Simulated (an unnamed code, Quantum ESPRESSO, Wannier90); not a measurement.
# straight chain of alternating Au and Ag, spacing 2.58 Å: Wannier functions and conductance, part 2 of 5

How many channels does the wire offer, and does a small Wannier basis get them right? The wire: straight chain of alternating Au and Ag, spacing 2.58 Å.

Quantum ESPRESSO 7.5 and Wannier90 3.1.0; plane-wave DFT, PBE, PseudoDojo norm-conserving pseudopotentials; cross-check by the unnamed code with PAW datasets.

So far. Step 2 (Self-consistent run): The run needed 9 iterations to bring the estimated error under 1e-07 Ry.

### Step 4. Neighbour list from wannier90 -pp

Level of this step: maximally localised Wannier functions and ballistic conductance; plane-wave DFT, PBE, PseudoDojo norm-conserving pseudopotentials (Wannier90).

The .win file sets projections and windows: states in the frozen window are kept exactly, the outer window gives room to disentangle.

Input file wan.win:

```
num_wann = 12
num_bands = 37
num_iter = 200
num_print_cycles = 20
conv_tol = 1e-8
conv_window = 5
guiding_centres = true
dis_num_iter = 1500
dis_conv_tol = 1e-8
dis_win_min = -14.2958
dis_win_max = 5.7042
dis_froz_max = -1.7958
search_shells = 120
fermi_energy = -3.2958

transport = true
transport_mode = bulk
one_dim_axis = z
dist_cutoff = 15.35
dist_cutoff_mode = one_dim
tran_win_min = -4.0
tran_win_max = 2.0
tran_energy_step = 0.02

bands_plot = true
bands_num_points = 96
begin kpoint_path
G 0.0 0.0 0.0 Z 0.0 0.0 0.5
end kpoint_path

begin projections
Au:s;d
Ag:s;d
end projections

begin unit_cell_cart
ang
  8.0000000000 0.0000000000 0.0000000000
  0.0000000000 8.0000000000 0.0000000000
  0.0000000000 0.0000000000 5.1502000000
end unit_cell_cart

begin atoms_frac
  Au 0.0000000000 0.0000000000 0.0000000000
  Ag 0.0000000000 0.0000000000 0.5000000000
end atoms_frac

mp_grid = 1 1 6
begin kpoints
  0.0 0.0 0.0000000000
  0.0 0.0 0.1666666667
  0.0 0.0 0.3333333333
  0.0 0.0 0.5000000000
  0.0 0.0 0.6666666667
  0.0 0.0 0.8333333333
end kpoints
```

Launch:

```sh
$ OMP_NUM_THREADS=1 wannier90.x -pp wan > wan.pp.log
```

What it wrote:

```text
+---------------------------------------------------+
             |                                                   |
             |                   WANNIER90                       |
             |                                                   |
             +---------------------------------------------------+
             |                                                   |
             |        Welcome to the Maximally-Localized         |
             |        Generalized Wannier Functions code         |
             |                             |
             |                                                   |
             |                                                   |
             |  Wannier90 Developer Group:                       |
             |    Giovanni Pizzi    (EPFL)                       |
             |    Valerio Vitale    (Cambridge)                  |
             |    David Vanderbilt  (Rutgers University)         |
             |    Nicola Marzari    (EPFL)                       |
             |    Ivo Souza         (Universidad del Pais Vasco) |
             |    Arash A. Mostofi  (Imperial College London)    |
             |    Jonathan R. Yates (University of Oxford)       |
             |                                                   |
             |  For the full list of Wannier90 3.x authors,      |
             |  please check the code documentation and the      |
             |  README on the GitHub page of the code            |
             |                                                   |
             |                                                   |
             |  Please cite                                      |
             |                                                   |
             |  [ref] "Wannier90 as a community code:            |
             |        new features and applications",            |
             |        G. Pizzi et al., J. Phys. Cond. Matt. 32,  |
             |        165902 (2020).                             |
             |            |
             |                                                   |
             |  in any publications arising from the use of      |
             |  this code. For the method please cite            |
             |                                                   |
             |  [ref] "Maximally Localized Generalised Wannier   |
             |         Functions for Composite Energy Bands"     |
             |         N. Marzari and D. Vanderbilt              |
             |         Phys. Rev. B 56 12847 (1997)              |
             |                                                   |
             |  [ref] "Maximally Localized Wannier Functions     |
             |         for Entangled Energy Bands"               |
             |         I. Souza, N. Marzari and D. Vanderbilt    |
             |         Phys. Rev. B 65 035109 (2001)             |
             |                                                   |
             |                                                   |
             | Copyright (c) 1996-2020                           |
             |        The Wannier90 Developer Group and          |
             |        individual contributors                    |
             |                                                   |
             |      Release: 3.1.0        5th March    2020      |
             |                                                   |
             | This program is free software; you can            |
             | redistribute it and/or modify it under the terms  |
             | of the GNU General Public License as published by |
             | the Free Software Foundation; either version 2 of |
             | the License, or (at your option) any later version|
             |                                                   |
             | This program is distributed in the hope that it   |
             | will be useful, but WITHOUT ANY WARRANTY; without |
             | even the implied warranty of MERCHANTABILITY or   |
             | FITNESS FOR A PARTICULAR PURPOSE. See the GNU     |
             | General Public License for more details.          |
             |                                                   |
             | You should have received a copy of the GNU General|
             | Public License along with this program; if not,   |
             | write to the Free Software Foundation, Inc.,      |
             | 675 Mass Ave, Cambridge, MA 02139, USA.           |
             |                                                   |
             +---------------------------------------------------+
[date or host left out]
             +---------------------------------------------------+

 ******************************************************************************
 * -> Using CODATA 2006 constant values                                       *
 *    (                      *
 * -> Using Bohr value from CODATA                                            *
 ******************************************************************************

 Running in serial (with parallel executable)

                                    ------
                                    SYSTEM
                                    ------

                              Lattice Vectors (Ang)
                    a_1     8.000000   0.000000   0.000000
                    a_2     0.000000   8.000000   0.000000
                    a_3     0.000000   0.000000   5.150200

                   Unit Cell Volume:     329.61280  (Ang^3)

                        Reciprocal-Space Vectors (Ang^-1)
                    b_1     0.785398   0.000000   0.000000
                    b_2     0.000000   0.785398   0.000000
                    b_3     0.000000   0.000000   1.219989

 *----------------------------------------------------------------------------*
 |   Site       Fractional Coordinate          Cartesian Coordinate (Ang)     |
 +----------------------------------------------------------------------------+
 | Au   1   0.00000   0.00000   0.00000   |    0.00000   0.00000   0.00000    |
 | Ag   1   0.00000   0.00000   0.50000   |    0.00000   0.00000   2.57510    |
 *----------------------------------------------------------------------------*
                                ------------
                                K-POINT GRID
                                ------------

             Grid size =  1 x  1 x  6      Total points =    6

 *---------------------------------- MAIN ------------------------------------*
 |  Number of Wannier Functions               :                12             |
[...]
|  Write on-site energies <0n|H|0n> to file  :                 F             |
 |  Use guiding centre to control phases      :                 T             |
 |  Use phases for initial projections        :                 F             |
 |  Iterations before starting guiding centres:                 0             |
 |  Iterations between using guiding centres  :                 1             |
 *----------------------------------------------------------------------------*
 *------------------------------- DISENTANGLE --------------------------------*
 |  Using band disentanglement                :                 T             |
 |  Total number of iterations                :              1500             |
 |  Mixing ratio                              :             0.500             |
 |  Convergence tolerence                     :         1.000E-08             |
 |  Convergence window                        :                 3             |
 *----------------------------------------------------------------------------*
 *-------------------------------- PLOTTING ----------------------------------*
 |  Plotting interpolated bandstructure       :                 T             |
 |   Number of K-path sections                :                 1             |
 |   Divisions along first K-path section     :                96             |
 |   Output format                            :           gnuplot             |
 |   Output mode                              :               s-k             |
 *----------------------------------------------------------------------------*
 |   K-space path sections:                                                   |
 |    From: G       0.000  0.000  0.000     To: Z       0.000  0.000  0.500   |
 *----------------------------------------------------------------------------*
 *------------------------------- TRANSPORT ----------------------------------*
 |  Transport mode                            :              bulk             |
 |   Hamiltonian from external files          :                 F             |
 |   System extended in                       :                 z             |
 |   Centre of the unit cell to which WF are translated (fract. coords):      |
 |                                       0.000000,    0.000000,    0.000000   |
 |  Fermi energy (eV)                         :            -3.296             |
 *----------------------------------------------------------------------------*

 *---------------------------------- K-MESH ----------------------------------*
 +----------------------------------------------------------------------------+
 |                    Distance to Nearest-Neighbour Shells                    |
 |                    ------------------------------------                    |
 |          Shell             Distance (Ang^-1)          Multiplicity         |
 |          -----             -----------------          ------------         |
 |             1                   0.203331                      2            |
 |             2                   0.406663                      2            |
 |             3                   0.609994                      2            |
 |             4                   0.785398                      4            |
 |             5                   0.811292                      8            |
 |             6                   0.813326                      2            |
 |             7                   0.884435                      8            |
 |             8                   0.994456                      8            |
 |             9                   1.016657                      2            |
 |            10                   1.110721                      4            |
 |            11                   1.129179                      8            |
 |            12                   1.130641                      8            |
 |            13                   1.182825                      8            |
 |            14                   1.219989                      2            |
 |            15                   1.267199                      8            |
 |            16                   1.284695                      8            |
[...]
|           113                   3.148166                      8            |
 |           114                   3.149472                      8            |
 |           115                   3.152362                      8            |
 |           116                   3.167804                      8            |
 |           117                   3.169368                     16            |
 |           118                   3.173536                     16            |
 |           119                   3.200265                      8            |
 |           120                   3.209808                     16            |
 +----------------------------------------------------------------------------+
 | The b-vectors are chosen automatically                                     |
 | The following shells are used:   1,  4                                     |
 +----------------------------------------------------------------------------+
 |                        Shell   # Nearest-Neighbours                        |
 |                        -----   --------------------                        |
 |                          1               2                                 |
 |                          4               4                                 |
 +----------------------------------------------------------------------------+
 | Completeness relation is fully satisfied [Eq. (B1), PRB 56, 12847 (1997)]  |
 +----------------------------------------------------------------------------+
 |                  b_k Vectors (Ang^-1) and Weights (Ang^2)                  |
 |                  ----------------------------------------                  |
 |            No.         b_k(x)      b_k(y)      b_k(z)        w_b           |
 |            ---        --------------------------------     --------        |
 |             1         0.000000    0.000000    0.203331    12.093749        |
 |             2         0.000000    0.000000   -0.203331    12.093749        |
 |             3         0.785398    0.000000    0.000000     0.810569        |
 |             4         0.000000    0.785398    0.000000     0.810569        |
 |             5         0.000000   -0.785398    0.000000     0.810569        |
 |             6        -0.785398    0.000000    0.000000     0.810569        |
 +----------------------------------------------------------------------------+
 |                           b_k Directions (Ang^-1)                          |
 |                           -----------------------                          |
 |            No.           x           y           z                         |
 |            ---        --------------------------------                     |
 |             1         0.000000    0.000000    0.203331                     |
 |             2         0.785398    0.000000    0.000000                     |
 |             3         0.000000    0.785398    0.000000                     |
 +----------------------------------------------------------------------------+

 *============================================================================*

 Starting a new Wannier90 calculation ...

 Exiting... wan.nnkp written.
```

### Step 5. Overlaps and projections

pw2wannier90.x computes the overlaps between neighbouring k-points and the projections.

Input file wan.p2w.in:

```
&inputpp
  prefix = 'nscf'
  outdir = './out'
  seedname = 'wan'
  write_mmn = .true.
  write_amn = .true.
  write_unk = .false.
/
```

Launch:

```sh
$ OMP_NUM_THREADS=1 mpirun -n 4 pw2wannier90.x -in wan.p2w.in > wan.p2w.out
```

What it wrote:

```text
[banner, memory and clock lines left out]
Program PW2WANNIER v.7.5 starts

          URL

     Reading nscf_save data

     ./out/nscf.save/

     IMPORTANT: XC functional enforced from input :
     Exchange-correlation= PBE
                           (   1   4   3   4   0   0   0)
     Any further DFT definition will be discarded
     Please, verify this is what you really want

     Reading collected, re-writing distributed wavefunctions

      Spin CASE ( default = unpolarized )

  Wannier mode is: standalone

  -----------------
  *** Reading nnkp
  -----------------

  Checking info from wannier.nnkp file

  - Real lattice is ok
  - Reciprocal lattice is ok
  - K-points are ok
  - Number of wannier functions is ok ( 12)
  - All guiding functions are given

  Projections:
    0.000000    0.000000    0.000000  0  1  1    1.000000
    0.000000    0.000000    0.000000  2  1  1    1.000000
    0.000000    0.000000    0.000000  2  2  1    1.000000
    0.000000    0.000000    0.000000  2  3  1    1.000000
    0.000000    0.000000    0.000000  2  4  1    1.000000
    0.000000    0.000000    0.000000  2  5  1    1.000000
    0.000000    0.000000    0.321887  0  1  1    1.000000
    0.000000    0.000000    0.321887  2  1  1    1.000000
    0.000000    0.000000    0.321887  2  2  1    1.000000
    0.000000    0.000000    0.321887  2  3  1    1.000000
    0.000000    0.000000    0.321887  2  4  1    1.000000
    0.000000    0.000000    0.321887  2  5  1    1.000000

  Reading data about k-point neighbours

  All neighbours are found

  Opening pp-files

  *** Compute  A projections

  Number of local k points =        6
       1       2       3       4       5       6
  AMN calculated

  ---------------
  *** Compute  M
  ---------------

  Number of local k points =        6
       1       2       3       4       5       6
  MMN calculated

  *** Orbital terms are not computed

  *** SHC terms are not computed

  ----------------
  *** Write bands
  ----------------

  *** Plot info is not printed

  *** Parity info is not printed

  ------------
  *** Stop pp
  ------------

     Internal routines:
```

(Part 2 of 5 ends here.)

[Logs are printed without paths, hosts, clocks, repeated set-up lines and the standing remarks that a program may print on its own settings, such as how far it seeks lower states.]

[Hosts, paths, dates, database ids (printed as entryN), source tags and the programs' standing remarks are cut or masked in the printed files.]

[Maps of the electrostatic potential energy from the unnamed code leave out the sawtooth potential of an applied field or a dipole correction, so their vacuum need not be flat; planar profiles and work functions include it.]
